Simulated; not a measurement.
Theory: DFT PBE, scalar-relativistic, plane waves, PAW. Each cell gets a short relaxation within its symmetry: 420 eV, a coarse mesh through Γ, smearing of 0.2 eV, at most 16 steps to 0.08 eV/Å and 0.8 GPa. No spin polarisation. Energies are free energies per atom, good to about 0.1 eV/atom between metallic cells, end volumes are rough, and groups of ends are read at 0.1 Å.

Two unrelaxed guesses for Zr6GeRu:

A.

```
CELL_PARAMETERS angstrom
4.04283 0.00000 0.00000
0.00000 4.04283 0.00000
0.00000 0.00000 8.13839
ATOMIC_POSITIONS crystal
Zr 0.50000 0.50000 0.00000
Zr 0.50000 0.50000 0.50000
Zr 0.50000 0.00000 0.25841
Zr 0.50000 0.00000 0.74159
Zr 0.00000 0.50000 0.25841
Zr 0.00000 0.50000 0.74159
Ge 0.00000 0.00000 0.50000
Ru 0.00000 0.00000 0.00000
```

B.

```
CELL_PARAMETERS angstrom
3.92210 0.00000 0.00000
0.00000 3.92210 0.00000
0.00000 0.00000 7.84731
ATOMIC_POSITIONS crystal
Zr 0.50000 0.50000 0.00000
Zr 0.50000 0.50000 0.50000
Zr 0.50000 0.00000 0.25147
Zr 0.50000 0.00000 0.74853
Zr 0.00000 0.50000 0.25147
Zr 0.00000 0.50000 0.74853
Ge 0.00000 0.00000 0.00000
Ru 0.00000 0.00000 0.50000
```

Problem. Does the order of the two change on relaxation?

Solution. As given, A is lower by 0.44 eV/atom. Relaxed, both fall into the same structure. A goes from P4/mmm at 16.6 Å³/atom to P4/mmm at 20.3 Å³/atom and gains 0.33 eV/atom. B goes from P4/mmm at 15.1 Å³/atom to P4/mmm at 20.2 Å³/atom and gains 0.77 eV/atom. The closest pair in A goes from Zr–Ge and Zr–Zr at 2.82 Å to Zr–Ge, Zr–Ru and Zr–Zr at 2.96 Å. The closest pair in B goes from Zr–Ru and Zr–Zr at 2.77 Å to Zr–Ge, Zr–Ru and Zr–Zr at 2.97 Å. At the end, in A: around Zr on a site of symmetry 4/mmm lie 4 Ru at 2.96 Å and 8 Zr at 3.13 Å; Ge is surrounded by 12 Zr at 2.96–3.11 Å; Ru is surrounded by 12 Zr at 2.96–3.13 Å; 2 more sites not described.

Of two of the runs behind this (PBE cell relaxation; inputs of 8 atoms), the shorter took 58 s of wall time and the longer 64 s, on one thread of Intel Xeon at 2.7 GHz. Launch command: `dft run input.yaml --threads 1 --pin off --max-ram 2560MiB --backend cpu --events-out ev --progress --plain --runs-dir out`. The hosts were shared, so the times are rough. The program was a development build.
